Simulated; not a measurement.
input.yaml

```yaml
crystal:
  lattice:
    - [4.295900512, 0.0, 0.0]
    - [0.0, 4.295900512, 0.0]
    - [0.0, 0.0, 4.295900512]
  atoms:
    - { symbol: K, position: [0.0, 0.0, 0.0] }
hamiltonian:
  xc: pbe
  pseudopotentials:
    kind: paw
    paw:
      K: "pseudopotentials/K.paw"
basis:
  ecutwfc: 420
  fft_grid_basis: typed
kpoints:
  mp_grid: { grid: [12, 12, 12], shift: [0, 0, 0] }
magnetization:
  spin_polarized: false
scf:
  occupations: { method: fermi_dirac, width: 0.1 }
output:
  stress: true
```

Terminal output

```
Engine: dft, x86_64-unknown-linux-gnu
Pseudopotentials: kind: paw
Pseudopotential: K, paw, valence charge 9, recommended cutoff 420 eV (normal) 
Functional definition: PBE
  parameter kappa = 0.804
  parameter beta = 0.06672455060314922
  exchange = pbe_x(kappa = kappa, mu = beta*pi^2/3)
  correlation = pbe_c(beta = beta)
Crystal: 1 atoms, lattice volume = 79.280 Å³
Basis set: ecut = 420 eV, 1551 PW (Γ)
Bands: 9, of which v1, the nominal top of the filled ones, is band 5 counted from 1 (4 counted from 0)
Symmetry: 48 space group operations
Space group: Pm-3m (ITA 221), of the structure as read, at distance tolerance 4.3e-5 Å
k-points: 84 of 1728
Non-local potential: K, projectors of the file, l = 0: 3, l = 1: 2, l = 2: 2
PAW form: soft (Blöchl's): semilocal exchange-correlation on the pseudo side does not see the compensation charge
PAW one-centre angular grid: K, 110 points (default); XC on 64 Gauss nodes
Initial density: superposition of atomic densities (neutral atoms: chi_scale 0, normalization atom), corrected by the library's trained network
Initial wavefunctions: pseudopotential atomic-orbital guess
Functional: x = pbe(κ = 0.804, μ = 0.2195149727645171), c = pbe(β = 0.06672455060314922)
SCF iter   1: F=—  HF=-1537.692492 eV  |F-HF|=—  |Δ(HF+E_count)|=         —  Δρ=4.36e-4  dr2=1.48e-4  ethr=1.77e-3  ⟨swp⟩=5.3  Hψ=5522  notcnv=0
SCF iter   2: F=—  HF=-1537.692276 eV  |F-HF|=—  |Δ(HF+E_count)|=   2.17e-4  Δρ=3.34e-4  dr2=1.13e-4  ethr=1.65e-6  ⟨swp⟩=2.1  Hψ=1819  notcnv=0
SCF iter   3: F=—  HF=-1537.692378 eV  |F-HF|=—  |Δ(HF+E_count)|=   1.03e-4  Δρ=2.50e-4  dr2=2.91e-5  ethr=1.25e-6  ⟨swp⟩=2.0  Hψ=1140  notcnv=0
SCF iter   4: F=—  HF=-1537.692384 eV  |F-HF|=—  |Δ(HF+E_count)|=   5.84e-6  Δρ=1.42e-4  dr2=1.12e-5  ethr=3.24e-7  ⟨swp⟩=1.5  Hψ=801  notcnv=0
SCF iter   5: F=—  HF=-1537.692381 eV  |F-HF|=—  |Δ(HF+E_count)|=   3.25e-6  Δρ=7.20e-5  dr2=3.66e-6  ethr=1.24e-7  ⟨swp⟩=2.0  Hψ=1136  notcnv=0
SCF iter   6: F=—  HF=-1537.692380 eV  |F-HF|=—  |Δ(HF+E_count)|=   1.24e-6  Δρ=3.37e-5  dr2=8.06e-7  ethr=4.07e-8  ⟨swp⟩=2.0  Hψ=1128  notcnv=0
SCF iter   7: F=-1537.692379 eV  HF=-1537.692379 eV  |F-HF|=1.94e-8  |Δ(HF+E_count)|=   3.45e-7  Δρ=5.85e-6  dr2=2.39e-8  ethr=1.11e-9  ⟨swp⟩=2.0  Hψ=2713  notcnv=0
SCF 1 converged in 7 iterations: F = -1537.692379 eV  dr2 = 2.39e-8
SCF converged after 7 iterations
Free energy (F): -1537.692379 eV
Harris-Foulkes:  -1537.692379 eV  (|F-HF|=1.94e-8)
Internal energy: -1537.666140 eV  (E = F + TS)
E sigma→0 (E₀):  -1537.679260 eV
Entropy (-TS):   -0.026239 eV (-26.239 meV/atom)
Fermi energy:    1.497347 eV
--- Per-component energies (eV) ---
  E_band       = -146.858698
  E_kinetic    = 252.086835
  E_local      = -783.961164  (includes V_loc(G=0)·N_el)
  E_nonlocal   = 12.966740
  E_hartree    = 281.943418
  E_xc         = -133.674989
  E_vxc        = -162.930280  (∫ρ·V_xc dr)
  E_paw        = -781.852518  (= ΣΔE_a)
  E_vpaw       = -28.903634  (= ΣTr[D̂ρ^β])
  E_aug_tail   = -0.000003  (compensation charges beyond the density's cutoff)
  E_ewald      = -385.174458
  E_smearing   = -0.026239  (= −TS)
  E_closure    = -0.000000  (closes the sum)
  Σ components = -1537.692379   (vs F -1537.692379, Δ=0.00e0)
--- Stress (GPa, compression-positive) ---
        0.008145      -0.000000       0.000000
       -0.000000       0.008145       0.000000
        0.000000       0.000000       0.008145
  P = ⅓ Tr σ = 0.0081 GPa (0.081 kbar)
```

Run time: the PBE equation of state behind this took 5.2 s on one thread (processor not recorded). The program was a development build.
